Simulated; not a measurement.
Computed with DFT PBE, scalar-relativistic, plane waves, PAW. All cells share a 420 eV cutoff and Γ-centred k meshes spaced at most about 0.3 Å⁻¹ (about 0.25 or finer for metals, 2π included). No spin polarisation.

These are static total energies at zero pressure.

Two relaxed structures of Ge₂F:

1.

```cif
data_structure
_symmetry_space_group_name_H-M 'P6/mmm'
_symmetry_Int_Tables_number 191
_cell_length_a 4.3644
_cell_length_b 4.3644
_cell_length_c 2.9307
_cell_angle_alpha 90.000
_cell_angle_beta 90.000
_cell_angle_gamma 120.000
_cell_volume 48.35
loop_
_atom_site_label
_atom_site_type_symbol
_atom_site_symmetry_multiplicity
_atom_site_Wyckoff_symbol
_atom_site_fract_x
_atom_site_fract_y
_atom_site_fract_z
_atom_site_occupancy
Ge1 Ge 2 d 0.33333 0.66667 0.50000 1
F1 F 1 a 0.00000 0.00000 0.00000 1
```

2.

```cif
data_structure
_symmetry_space_group_name_H-M 'Immm'
_symmetry_Int_Tables_number 71
_cell_length_a 2.9172
_cell_length_b 4.8842
_cell_length_c 7.2863
_cell_angle_alpha 90.000
_cell_angle_beta 90.000
_cell_angle_gamma 90.000
_cell_volume 103.82
loop_
_atom_site_label
_atom_site_type_symbol
_atom_site_symmetry_multiplicity
_atom_site_Wyckoff_symbol
_atom_site_fract_x
_atom_site_fract_y
_atom_site_fract_z
_atom_site_occupancy
Ge1 Ge 4 i 0.50000 0.50000 0.21634 1
F1 F 2 a 0.00000 0.00000 0.00000 1
```

Question: Which form is favoured at zero pressure, and by what margin per atom?

Answer: Cell 2 is lower, by 215 meV/atom. Cell 1 has space group P6/mmm (No. 191), 16.1 Å³/atom and no gap on its mesh; cell 2 has space group Immm (No. 71), 17.3 Å³/atom and no gap. Counting F atoms around Ge (those within 1.25 times the shortest such distance or 1.15 times the sum of covalent radii; the shortest distance is added where it is long for a bond), cell 1 has Ge 6 from 2.9 Å and cell 2 has Ge 1. Cell 1 holds Ge–Ge nets (shortest 2.52 Å); in cell 2 the shortest Ge–Ge distance is 2.89 Å, near bonding range too. The lower one is the more open, so pressure narrows the difference. Both come from invented guesses.

In P6/mmm, Immm an odd number of electrons in the primitive cell allows no gap without spin; a larger cell or a magnetic state could open one. Cells relaxed within their symmetry can be saddle points.

The preference for the Immm cell probably reflects Ge–F bonding that the P6/mmm cell largely lacks. The hexagonal cell is of the AlB₂ type, with fluorine on the site normally held by an electropositive metal that donates electrons to the net. Fluorine instead withdraws charge, and at 2.9 Å from twelve Ge neighbours it is far too distant for ordinary polar covalent bonds.

In the Immm cell each fluorine bridges two germanium atoms linearly, at a distance much shorter than in the hexagonal cell but still long for a terminal Ge–F bond. The price is a weaker germanium framework, whose shortest contact lengthens from 2.52 to 2.89 Å. The gain in Ge–F bonding apparently outweighs this loss.

Neither cell has the localised Ge–Ge bonds and short terminal Ge–F bonds expected of a covalent germanium subfluoride, so the margin of 215 meV/atom ranks two unfavourable bonding patterns. It doesn't show that Ge₂F would resist disproportionation into germanium and a higher fluoride.
